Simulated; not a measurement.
GaF:

```
CELL_PARAMETERS angstrom
0.00000 2.57696 2.57696
2.57696 0.00000 2.57696
2.57696 2.57696 0.00000
ATOMIC_POSITIONS crystal
Ga 0.25000 0.25000 0.25000
F 0.00000 0.00000 0.00000
```

The cell was built by a generator and needn't be a form met in nature.

| Property | Result |
| --- | --- |
| Program | unnamed code |
| Task | relaxation of cell and atoms |
| Functional | B3LYP |
| Potentials or basis | built-in PAW |
| Cutoff | 420 eV (not typed: the program's choice for these potentials) |
| k mesh | 5 × 5 × 5 |
| Occupations | fermi-dirac, width 0.05 eV |
| Spin | no spin polarisation |

At the start: volume 17.11 Å³/atom.

**Question.** Where does the relaxation end?

**Answer.** It ends after 11 steps and the volume is 23.81 Å³/atom (+39.1 %); space group F-43m (No. 216, to 0.05 Å).

Step by step:
| step | energy change (eV) | largest force (eV/Å) | volume (Å³) |
| --- | --- | --- | --- |
| 1 | 0.0000 | 0.0000 | 34.23 |
| 2 | -0.3513 | 0.0000 | 39.48 |
| 3 | -0.4187 | 0.0000 | 43.14 |
| 4 | -0.4189 | 0.0000 | 43.56 |
| 5 | -0.4956 | 0.0000 | 43.56 |
| 6 | -0.5161 | 0.0000 | 45.63 |
| 7 | -0.5178 | 0.0000 | 47.24 |
| 8 | -0.5172 | 0.0000 | 47.44 |
| 9 | -0.5277 | 0.0000 | 47.44 |
| 10 | -0.5274 | 0.0000 | 47.62 |
| 11 | -0.5276 | 0.0000 | 47.62 |

Final structure:
```xyz
2
Lattice="0.0000 2.8769 2.8769 2.8769 0.0000 2.8769 2.8769 2.8769 0.0000" Properties=species:S:1:pos:R:3 pbc="T T T"
Ga    1.4385    1.4385    1.4385
F     0.0000    0.0000    0.0000
```

Caveat: the k mesh is coarse (spacing up to 0.42 Å⁻¹), so the values aren't converged, least of all with exact exchange; the volume moved by over 15 %; the plane-wave basis is chosen anew once the cell has moved, so the energies of steps on either side of that aren't comparable; the PAW data sets come from PBE, with cores solved anew for the run's functional, which leaves a small shift of forces and pressure.

Time and hardware: a run of the B3LYP cell relaxation behind this (2 atoms in its input) needed 90 s of wall time on 2 threads of Arm Neoverse V2, with a peak memory of 0.88 GiB. Command: `dft run input.yaml --threads 2 --pin off --max-ram 5632MiB --backend cpu --events-out ev --progress --plain --runs-dir out`. The host was shared, so the time is rough. The program was a development build.
